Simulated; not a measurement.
Method: DFT PBE, scalar-relativistic, plane waves, PAW, and for the lanthanide a 4f-in-core norm-conserving potential. Settings: cutoff 690 eV, Γ-centred meshes spaced at most about 0.3 Å⁻¹, and about 0.25 Å⁻¹ or finer for metals (2π included), Gaussian smearing. No spin polarisation.

Temperature and zero-point effects are left out.

Two relaxed structures of SmSi4:

A.

```
CELL_PARAMETERS angstrom
-3.15120 3.15120 3.15120
3.15120 -3.15120 3.15120
3.15120 3.15120 -3.15120
ATOMIC_POSITIONS crystal
Sm 0.00000 0.00000 0.00000
Si 0.50000 0.50000 0.50000
Si 0.50000 0.00000 0.00000
Si 0.00000 0.00000 0.50000
Si 0.00000 0.50000 0.00000
```

B.

```
CELL_PARAMETERS angstrom
3.98831 0.00000 0.00000
-1.99415 3.45398 0.00000
0.00000 0.00000 8.58876
ATOMIC_POSITIONS crystal
Sm 0.00000 0.00000 0.50000
Si 0.66667 0.33333 0.27686
Si 0.66667 0.33333 0.72314
Si 0.00000 0.00000 0.00000
Si 0.66667 0.33333 0.00000
```

Question: Which would you expect to be lower, and how large is the difference?

Answer: B is lower, by 273 meV/atom. A has space group Im-3m (No. 229), 25.0 Å³/atom and no gap on its mesh; B has space group P-6m2 (No. 187), 23.7 Å³/atom and no gap. Counting Si atoms around Sm (those within 1.25 times the shortest such distance or 1.15 times the sum of covalent radii), A has Sm 8 and B has Sm 6. B holds Si–Si nets (shortest 2.30 Å); in A the shortest Si–Si distance is 3.15 Å. The denser one is the lower, and pressure would at first widen the difference. Even the lower one lies +0.44 eV/atom against the reference forms of the elements (uncorrected), so neither is stable at this level. In A, Sm has 8 Si at 2.73 Å; around Si lie 2 Sm at 2.73 Å and 6 Si at 3.15 Å. In B, Sm has 6 Si at 3.00 Å; Si on a site of symmetry 3m has 1 Si at 2.38 Å and 3 Sm at 3.00 Å; Si on a site of symmetry -6m2 has 3 Si at 2.30 Å; 1 more site not described. Both come from invented guesses. Shaken at random and relaxed again, B falls into a cell with space group P-6m2 (No. 187), 0.53 eV/atom lower and the lowest form computed, so it is a saddle point or a shallow minimum.

Cells without such a test can be saddle points. Some structure types and database cells were kept out of the candidates from the start, so a known form may be missing.

The lanthanide is trivalent by construction, without f bands, f moments or other valences.
